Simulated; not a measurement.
An input:

```yaml
crystal:
  lattice:
    - [2.7682696319, 0.0, 0.0]
    - [-1.384134816, 2.3973918258, 0.0]
    - [0.0, 0.0, 4.6695404568]
  atoms:
    - { symbol: Si, position: [0.3333333333, 0.6666666667, 0.25] }
    - { symbol: Si, position: [0.6666666667, 0.3333333333, 0.75] }
hamiltonian:
  xc: lda
  pseudopotentials:
    kind: paw
    paw:
      Si: "pseudopotentials/Si.paw"
basis:
  ecutwfc: 420
  fft_grid_basis: typed
kpoints:
  mp_grid: { grid: [15, 15, 8], shift: [0, 0, 0] }
magnetization:
  spin_polarized: false
scf:
  occupations: { method: fermi_dirac, width: 0.1 }
  lower_state_search: "off"
output:
  stress: true
```

Output

```
Warning: the record states the generating functional pbe (its physics header spells it `PBE`), which answers neither for hamiltonian.xc's functional nor for the lda family's — results may be inconsistent (PPs are generated against a specific XC)
Engine: dft, aarch64-unknown-linux-gnu
Pseudopotentials: kind: paw
Pseudopotential: Si, paw, valence charge 4, recommended cutoff 420 eV (normal) 
Functional definition: SPW92
  exchange = slater_x
  correlation = pw_c
Crystal: 2 atoms, lattice volume = 30.990 Å³
Basis set: ecut = 420 eV, 603 PW (Γ)
Bands: 8, of which v1, the nominal top of the filled ones, is band 4 counted from 1 (3 counted from 0)
Symmetry: 24 space group operations
Space group: P63/mmc (ITA 194), of the structure as read, at distance tolerance 3.1e-5 Å
k-points: 135 of 1800
Non-local potential: Si, projectors of the file, l = 0: 2, l = 1: 2, l = 2: 2
PAW form: soft (Blöchl's): semilocal exchange-correlation on the pseudo side does not see the compensation charge
PAW frozen core: Si, regenerated for the run's functional, and the local potential with it (the file was generated under x = pbe(κ = 0.804, μ = 0.2195149727645171), c = pbe(β = 0.06672455060314922))
PAW one-centre angular grid: Si, 110 points (default); XC on 64 Gauss nodes
Initial density: superposition of atomic densities (neutral atoms: chi_scale 0, normalization atom), corrected by the library's trained network
Initial wavefunctions: pseudopotential atomic-orbital guess
Functional: x = slater, c = lda
SCF iter   1: F=—  HF=-1216.378860 eV  |F-HF|=—  |Δ(HF+E_count)|=         —  Δρ=4.51e-3  dr2=5.17e-3  ethr=1.77e-3  ⟨swp⟩=5.5  Hψ=19124  notcnv=0  defer=2
automatic band count: the SCF goes on with 12 bands, as 8 were too few: the levels above may hold too much charge
SCF iter   2: F=—  HF=-1216.377511 eV  |F-HF|=—  |Δ(HF+E_count)|=   1.35e-3  Δρ=2.63e-3  dr2=1.85e-3  ethr=6.46e-5  ⟨swp⟩=1.0  Hψ=2714  notcnv=0  defer=9
SCF iter   3: F=—  HF=-1216.376825 eV  |F-HF|=—  |Δ(HF+E_count)|=   6.86e-4  Δρ=1.58e-4  dr2=7.75e-6  ethr=2.31e-5  ⟨swp⟩=2.0  Hψ=1873  notcnv=0  defer=9
SCF iter   4: F=—  HF=-1216.376823 eV  |F-HF|=—  |Δ(HF+E_count)|=   2.55e-6  Δρ=3.31e-5  dr2=3.56e-7  ethr=9.69e-8  ⟨swp⟩=2.6  Hψ=1917  notcnv=0  defer=9
iter 5 did not close the SCF: its close was put off for the readings that it lacked (scf_convergence_deferred on its scf_iter line)
SCF iter   5: F=-1216.376823 eV  HF=-1216.376823 eV  |F-HF|=8.77e-9  |Δ(HF+E_count)|=   1.66e-7  Δρ=6.42e-6  dr2=1.35e-8  ethr=4.45e-9  ⟨swp⟩=2.0  Hψ=1866  notcnv=0  defer=9
SCF iter   6: F=-1216.376823 eV  HF=-1216.376823 eV  |F-HF|=8.87e-12  |Δ(HF+E_count)|=   7.05e-9  Δρ=2.17e-7  dr2=1.50e-11  ethr=1.68e-10  ⟨swp⟩=1.4  Hψ=4130  notcnv=0
SCF 1 converged in 6 iterations: F = -1216.376823 eV  dr2 = 1.50e-11
SCF converged after 6 iterations
Free energy (F): -1216.376823 eV
Harris-Foulkes:  -1216.376823 eV  (|F-HF|=8.87e-12)
Internal energy: -1216.347121 eV  (E = F + TS)
E sigma→0 (E₀):  -1216.361972 eV
Entropy (-TS):   -0.029702 eV (-14.851 meV/atom)
Fermi energy:    9.584826 eV
--- Per-component energies (eV) ---
  E_band       = 33.151827
  E_kinetic    = 79.733440
  E_local      = -2.149437  (includes V_loc(G=0)·N_el)
  E_nonlocal   = 52.719868
  E_hartree    = 1.211009
  E_xc         = -110.470093
  E_vxc        = -95.288836  (∫ρ·V_xc dr)
  E_paw        = -970.688260  (= ΣΔE_a)
  E_vpaw       = -4.285245  (= ΣTr[D̂ρ^β])
  E_aug_tail   = 0.000014  (compensation charges beyond the density's cutoff)
  E_ewald      = -266.872324
  E_core_change = 0.168661  (= ΣΔE_core)
  E_smearing   = -0.029702  (= −TS)
  E_closure    = 0.000000  (closes the sum)
  Σ components = -1216.376823   (vs F -1216.376823, Δ=0.00e0)
--- Stress (GPa, compression-positive) ---
       -9.022194       0.000000       0.000000
        0.000000      -9.022194       0.000000
        0.000000       0.000000      -7.472380
  P = ⅓ Tr σ = -8.5056 GPa (-85.056 kbar)
```

Cost: the run behind this (2 atoms in its input) needed 1.2 s of wall time on 2 threads (processor not recorded). The program was a development build.
